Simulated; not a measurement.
## BrCl₃: reading a single point

```yaml
crystal:
  lattice:
    - [3.14250, 5.43996, 0.00000]
    - [3.14250, -5.43996, 0.00000]
    - [2.09472, 0.00000, -6.01521]
  atoms:
    - { symbol: Cl, position: [0.22600, 0.22600, 0.78100] }
    - { symbol: Cl, position: [0.77400, 0.77400, 0.21900] }
    - { symbol: Cl, position: [0.42500, 0.07500, 0.21900] }
    - { symbol: Cl, position: [0.92500, 0.57500, 0.78100] }
    - { symbol: Cl, position: [0.57500, 0.92500, 0.78100] }
    - { symbol: Cl, position: [0.07500, 0.42500, 0.21900] }
    - { symbol: Br, position: [0.16700, 0.83300, 0.00000] }
    - { symbol: Br, position: [0.83300, 0.16700, 0.00000] }
```

Level: PBEsol, no spin polarisation; 420 eV; 6×6×5 Γ-centred mesh; fermi-dirac occupations (width 0.1 eV); the program, fixed geometry.

Formation energy: 0.55 eV an atom against the elements' usual phases (free molecules for gases, crystals otherwise, with no correction for O₂ or N₂), so at this geometry it isn't bound against them. Relaxing would lower it.
Stress: The pressure is 9.9 GPa (compression positive), so with the atoms held at these fractions the cell would first expand; the forces are large, so a full relaxation may end otherwise. The principal stresses 7.2, 11.0, 11.5 GPa differ, so its shape would change too.
Charges: Bader charges in e: Br +0.71, Cl -0.24. In the mean Br gives up most and Cl takes most.
Contacts: Cl–Br at 2.42 Å: least valence density 0.52 e/Å³ and ELF 0.41 there. These are pseudo-fields; inside the PAW spheres they differ from the all-electron ones.
Electronic structure: It is a metal, with about 6.3 states/eV a cell as the mean within 0.25 eV of the Fermi level, mostly Cl p (57 %) and Br p (39 %).
Forces: The largest is on Cl1 (and as large on other atoms): 1.65 eV/Å, components (1.10, 0.00, 1.23). It makes 132° with the line to a nearest neighbour, Br7 at 2.44 Å.

Origin: a known structure type with other elements, at an estimated volume, so it need not be a known compound. Caveats: many states at the Fermi level without spin polarisation, so a magnetic state may lie lower; the Fermi level lies in a narrow band between gaps, which spin or distortion may split; atoms or cell far from equilibrium.

Run time: the run behind this (8 atoms in its input) took 91 s on one thread (processor not recorded). The program was a development build.
